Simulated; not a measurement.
An input:

```yaml
crystal:
  lattice:
    - [-5.393207069, 5.0161171534, 1.3902155245]
    - [5.0161171534, -5.393207069, 1.3902155245]
    - [2.8426267726, 2.8426267726, -2.0808563955]
  atoms:
    - { symbol: As, position: [0.0677691546, 0.9322308454, 1.0] }
    - { symbol: As, position: [0.6822308454, 0.3177691546, 0.5] }
hamiltonian:
  xc: revpbe
  pseudopotentials:
    kind: paw
    paw:
      As: "pseudopotentials/As.paw"
basis:
  ecutwfc: 420
  fft_grid_basis: typed
kpoints:
  mp_grid: { grid: [16, 16, 10], shift: [0, 0, 0] }
magnetization:
  spin_polarized: false
scf:
  occupations: { method: fermi_dirac, width: 0.1 }
  lower_state_search: "off"
output:
  stress: true
```

Terminal output

```
Engine: dft, x86_64-unknown-linux-gnu
Pseudopotentials: kind: paw
Pseudopotential: As, paw, valence charge 15, recommended cutoff 420 eV (normal) 
Functional definition: revPBE
  parameter kappa = 1.245
  parameter beta = 0.06672455060314922
  exchange = pbe_x(kappa = kappa, mu = beta*pi^2/3)
  correlation = pbe_c(beta = beta)
Crystal: 2 atoms, lattice volume = 74.105 Å³
Basis set: ecut = 420 eV, 1463 PW (Γ)
Bands: 19, of which v1, the nominal top of the filled ones, is band 15 counted from 1 (14 counted from 0)
Symmetry: 4 space group operations
Space group: C2/c (ITA 15), of the structure as read, at distance tolerance 4.2e-5 Å
k-points: 690 of 2560
Non-local potential: As, projectors of the file, l = 0: 2, l = 1: 2, l = 2: 3, l = 3: 1
PAW form: soft (Blöchl's): semilocal exchange-correlation on the pseudo side does not see the compensation charge
PAW frozen core: As, regenerated for the run's functional, and the local potential with it (the file was generated under x = pbe(κ = 0.804, μ = 0.2195149727645171), c = pbe(β = 0.06672455060314922))
PAW one-centre angular grid: As, 590 points (default); XC on 64 Gauss nodes
Initial density: superposition of atomic densities (neutral atoms: chi_scale 0, normalization atom), corrected by the library's trained network
Initial wavefunctions: pseudopotential atomic-orbital guess
Functional: x = revpbe(κ = 1.245, μ = 0.2195149727645171), c = pbe(β = 0.06672455060314922)
SCF iter   1: F=—  HF=-9720.451477 eV  |F-HF|=—  |Δ(HF+E_count)|=         —  Δρ=1.84e-3  dr2=2.78e-3  ethr=1.77e-3  ⟨swp⟩=5.6  Hψ=62047  notcnv=0
SCF iter   2: F=—  HF=-9720.451653 eV  |F-HF|=—  |Δ(HF+E_count)|=   1.76e-4  Δρ=7.26e-4  dr2=6.37e-4  ethr=9.25e-6  ⟨swp⟩=2.0  Hψ=31127  notcnv=0
SCF iter   3: F=—  HF=-9720.451029 eV  |F-HF|=—  |Δ(HF+E_count)|=   6.24e-4  Δρ=1.71e-4  dr2=7.38e-5  ethr=2.12e-6  ⟨swp⟩=2.0  Hψ=23554  notcnv=0
SCF iter   4: F=—  HF=-9720.450987 eV  |F-HF|=—  |Δ(HF+E_count)|=   4.11e-5  Δρ=4.24e-5  dr2=1.28e-6  ethr=2.46e-7  ⟨swp⟩=2.0  Hψ=23482  notcnv=0
SCF iter   5: F=—  HF=-9720.450989 eV  |F-HF|=—  |Δ(HF+E_count)|=   1.36e-6  Δρ=1.77e-5  dr2=5.44e-7  ethr=4.28e-9  ⟨swp⟩=2.0  Hψ=23590  notcnv=0
SCF iter   6: F=-9720.450989 eV  HF=-9720.450989 eV  |F-HF|=1.06e-8  |Δ(HF+E_count)|=   5.74e-8  Δρ=2.99e-6  dr2=5.23e-9  ethr=3.33e-10  ⟨swp⟩=2.9  Hψ=52761  notcnv=0
SCF 1 converged in 6 iterations: F = -9720.450989 eV  dr2 = 5.23e-9
SCF converged after 6 iterations
Free energy (F): -9720.450989 eV
Harris-Foulkes:  -9720.450989 eV  (|F-HF|=1.06e-8)
Internal energy: -9720.437520 eV  (E = F + TS)
E sigma→0 (E₀):  -9720.444255 eV
Entropy (-TS):   -0.013468 eV (-6.734 meV/atom)
Fermi energy:    4.196522 eV
--- Per-component energies (eV) ---
  E_band       = -646.258220
  E_kinetic    = 204.267318
  E_local      = -6258.560506  (includes V_loc(G=0)·N_el)
  E_nonlocal   = -1343.628600
  E_hartree    = 3220.041344
  E_xc         = -158.041928
  E_vxc        = -157.417253  (∫ρ·V_xc dr)
  E_paw        = -3676.764594  (= ΣΔE_a)
  E_vpaw       = 468.999126  (= ΣTr[D̂ρ^β])
  E_aug_tail   = 0.000014  (compensation charges beyond the density's cutoff)
  E_ewald      = -1707.413938
  E_core_change = -0.336629  (= ΣΔE_core)
  E_smearing   = -0.013468  (= −TS)
  E_closure    = -0.000000  (closes the sum)
  Σ components = -9720.450989   (vs F -9720.450989, Δ=0.00e0)
--- Stress (GPa, compression-positive) ---
        1.192704       0.105231      -0.192182
        0.105231       1.192704      -0.192182
       -0.192182      -0.192182       2.220382
  P = ⅓ Tr σ = 1.5353 GPa (15.353 kbar)
```

Cost: the revPBE equation of state behind this (2 atoms in its input) took 34 s (wall time) on 2 threads of Intel Xeon Platinum 8375C (Ice Lake). The host was shared, so the time is rough. The program was a development build.
